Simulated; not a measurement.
# CaIn₂As₂, relaxation

Input:

```yaml
crystal:
  lattice:
    - [4.36095232, 0.00236013, -0.04017655]
    - [-2.17843266, 3.48932932, -0.12736206]
    - [-0.17168193, -0.72755628, 17.8762683]
  atoms:
    - { symbol: In, position: [0.318289, 0.665999, 0.177971] }
    - { symbol: In, position: [0.672439, 0.341667, 0.672406] }
    - { symbol: In, position: [0.336997, 0.657717, 0.320637] }
    - { symbol: In, position: [0.673716, 0.350488, 0.825188] }
    - { symbol: As, position: [0.32618, 0.651765, 0.601738] }
    - { symbol: As, position: [0.641504, 0.312533, 0.104151] }
    - { symbol: As, position: [0.318793, 0.674428, 0.898139] }
    - { symbol: As, position: [0.68186, 0.361364, 0.390365] }
    - { symbol: Ca, position: [0.004225, 0.020262, 0.001743] }
    - { symbol: Ca, position: [0.010339, 0.964031, 0.498194] }
kpoints:
  mp_grid: { grid: [5, 5, 1], shift: [0.0, 0.0, 0.5] }
magnetization:
  spin_polarized: false
scf:
  occupations: { method: methfessel_paxton, width: 0.1888 }
  lower_state_search: "off"
hamiltonian:
  pseudopotentials: { kind: paw }
  xc: pbesol
basis:
  ecutwfc: 420
  fft_grid_basis: typed
relax:
  max_steps: 40
  cell: { p_target: 0.0 }
  f_tol: 0.03
output:
  forces: true
  stress: true
  eigenvalues: true
  bader: false
  populations: true
  elf: true
  write_potential: true
  volumetric_format: npy
  dos:
    e_range: [-12, 8]
    de: 0.05
    projected: { site_lists: { As: [As], Ca: [Ca], In: [In] } }
    method: { smearing: { sigma: 0.1, scheme: gaussian } }
  write_density: true
checkpoint:
  read: saved_state
```

Launch command:

```bash
dft run input.yaml --threads 2 --pin off --max-ram 3584MiB --backend cpu --events-out ev --progress --plain --runs-dir out
```

Origin of the cell: a known structure type with other elements, at an estimated volume, so it need not be a known compound.

The saved state is a converged single point of the same cell.

Steps («new basis» is an SCF on plane waves selected anew at the same cell):

| step | ΔF (meV/atom) | max force component (eV/Å) | P (GPa) | volume (Å³) | SCF iterations | step was |
| --- | --- | --- | --- | --- | --- | --- |
| 1 | 0.0 | 2.197 | -0.88 | 271.62 | 6 | accepted |
| 2 | -60.8 | 0.901 | 0.79 | 262.12 | 8 | accepted |
| 3 | -77.6 | 0.225 | -0.16 | 263.99 | 8 | accepted |
| 4 | -78.9 | 0.012 | 0.02 | 262.70 | 7 | accepted |
| 5 | -78.8 | 0.012 | 0.01 | 262.70 | 8 | new basis |
| 6 | -78.8 | 0.004 | 0.00 | 262.75 | 7 | accepted |
| 7 | -78.8 | 0.004 | 0.00 | 262.75 | 8 | new basis |

Step 1, with forces in eV/Å:

```xyz
10
Lattice="4.361 0.002 -0.040 -2.178 3.489 -0.127 -0.172 -0.728 17.876" Properties=species:S:1:pos:R:3:forces:R:3 pbc="T T T" step=1
In   -0.093    2.195    3.084   -0.004    0.004   -2.197
In    2.073    0.705   11.950    0.025    0.270   -0.570
In   -0.018    2.063    5.634   -0.106   -0.127    1.947
In    2.033    0.624   14.680   -0.342   -0.272    0.801
As   -0.101    1.837   10.661    0.033   -0.177    0.075
As    2.099    1.016    1.796    0.065    0.254    0.343
As   -0.233    1.701   15.957    0.415    0.237   -0.267
As    2.119    0.979    6.905    0.137   -0.536   -0.283
Ca   -0.026    0.069    0.028   -0.130   -0.146   -0.054
Ca   -2.141    3.001    8.783   -0.094    0.492    0.205
```

Step 2, with forces in eV/Å:

```xyz
10
Lattice="4.198 -0.002 0.001 -2.101 3.558 -0.058 0.000 -0.294 17.559" Properties=species:S:1:pos:R:3:forces:R:3 pbc="T T T" step=2
In   -0.058    2.315    2.891    0.028    0.069    0.901
In    2.104    1.014   11.706   -0.015   -0.090    0.645
In    0.014    2.236    5.754    0.080    0.036   -0.791
In    2.056    0.959   14.586    0.103    0.052   -0.765
As    0.003    2.150   10.521    0.090    0.159   -0.276
As    2.043    1.141    1.804    0.060    0.058   -0.557
As   -0.025    2.156   15.705   -0.097   -0.112    0.414
As    2.128    1.088    6.889   -0.082   -0.217    0.495
Ca   -0.030    0.053    0.007   -0.034   -0.090   -0.061
Ca   -2.017    3.353    8.697   -0.133    0.135   -0.005
```

Step 3, with forces in eV/Å:

```xyz
10
Lattice="4.168 -0.001 -0.002 -2.085 3.603 -0.017 -0.008 -0.097 17.581" Properties=species:S:1:pos:R:3:forces:R:3 pbc="T T T" step=3
In   -0.001    2.411    2.953    0.011   -0.037    0.221
In    2.062    1.136   11.763    0.000   -0.025    0.130
In   -0.028    2.358    5.776    0.008    0.026   -0.225
In    2.075    1.103   14.570    0.012    0.037   -0.153
As   -0.024    2.325   10.545    0.043    0.049    0.003
As    2.087    1.199    1.753   -0.020    0.057   -0.054
As   -0.005    2.316   15.769   -0.020   -0.024    0.025
As    2.056    1.168    6.979    0.042   -0.073    0.094
Ca    0.004    0.022   -0.023   -0.003   -0.043    0.029
Ca   -2.082    3.535    8.772   -0.072    0.033   -0.069
```

Step 7, with forces in eV/Å:

```xyz
10
Lattice="4.161 0.000 0.000 -2.080 3.603 0.001 -0.001 -0.006 17.528" Properties=species:S:1:pos:R:3:forces:R:3 pbc="T T T" step=7
In   -0.006    2.401    2.975    0.000    0.000    0.000
In    2.073    1.198   11.740    0.000    0.000   -0.001
In   -0.007    2.401    5.756    0.000    0.000   -0.001
In    2.073    1.196   14.521    0.000    0.000   -0.001
As   -0.008    2.399   10.525    0.000   -0.001    0.001
As    2.074    1.200    1.761   -0.001    0.000    0.000
As   -0.007    2.397   15.735    0.000    0.001    0.002
As    2.073    1.199    6.970    0.001   -0.001    0.004
Ca   -0.006    0.000   -0.016    0.000    0.000   -0.001
Ca   -2.088    3.601    8.749    0.000    0.000   -0.003
```

```yaml
Free_energy_lowered_by: 78.8 meV/atom
Volume_change: -3.26 %
Final_pressure: 0.00 GPa
Relaxation_steps_listed: 7
```

Caveats: wide smearing.

The run took 49 s on 2 threads of AMD EPYC 9R45 96-Core Processor (Zen 5), with other jobs on the host, peak memory 0.75 GiB, from a saved density.
